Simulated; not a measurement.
All numbers below come from an electronic-structure code, DFT PBE, scalar-relativistic, plane waves, PAW. All cells share a 420 eV cutoff and Γ-centred k meshes spaced at most about 0.3 Å⁻¹ (about 0.25 or finer for metals, 2π included). Spin is collinear.

Each guess is relaxed in cell and atoms at zero pressure, on a coarse mesh first where it starts far from rest and then on a converged one. The steps can't lower the symmetry of the start, but it can rise. Energies are static (0 K, no zero-point motion).

Two unrelaxed guesses for Ni3O:

A. (collinear spin from parallel moments)

```xyz
8
Lattice="4.3889 0.0000 0.0000 0.0000 4.3889 0.0000 0.0000 0.0000 4.3889" Properties=species:S:1:pos:R:3 pbc="T T T"
Ni    1.0972    0.0000    2.1945
Ni    2.1945    3.2917    0.0000
Ni    3.2917    0.0000    2.1945
Ni    2.1945    1.0972    0.0000
Ni    0.0000    2.1945    3.2917
Ni    0.0000    2.1945    1.0972
O     0.0000    0.0000    0.0000
O     2.1945    2.1945    2.1945
```

B. (collinear spin from parallel moments)

```xyz
4
Lattice="3.6619 0.0000 0.0000 0.0000 3.6619 0.0000 0.0000 0.0000 3.6619" Properties=species:S:1:pos:R:3 pbc="T T T"
Ni    0.0000    1.8310    1.8310
Ni    1.8310    1.8310    0.0000
Ni    1.8310    0.0000    1.8310
O     0.0000    0.0000    0.0000
```

Question: Which guess leads to the lower structure, and by how much?

Answer: B ends lower, by 73 meV/atom. A: Pm-3n at 10.6 Å³/atom → Pm-3n at 10.7 Å³/atom; B: Pm-3m at 12.3 Å³/atom → Pm-3m at 10.6 Å³/atom. Counting Ni atoms around O (those within 1.25 times the shortest such distance or 1.15 times the sum of covalent radii, 1.27 where that leaves under three; the shortest distance is added where it exceeds 1.18 times the sum of covalent radii), the end of A and the end of B both have O 12 from 2.5 Å. End of A. Conventional cell: a = 4.414 Å. Ni is surrounded by 2 Ni at 2.21 Å, 4 O at 2.47 Å and 8 Ni at 2.70 Å; O has 12 Ni at 2.47 Å. End of B. Conventional cell: a = 3.484 Å. Around Ni lie 4 O at 2.46 Å and 8 Ni at 2.46 Å; O has 12 Ni at 2.46 Å.

Ends held by symmetry can be saddle points. Neither end is the lowest form computed: that has space group P6_3/mmc (No. 194) and lies 0.62 eV/atom below the better end. Even the lowest of the cells shown lies +0.48 eV/atom against the elements. No Hubbard U is applied to the 3d shell of Ni. Another magnetic order may lie lower. Some types were kept out of the candidates beforehand, so the set may lack a known form.
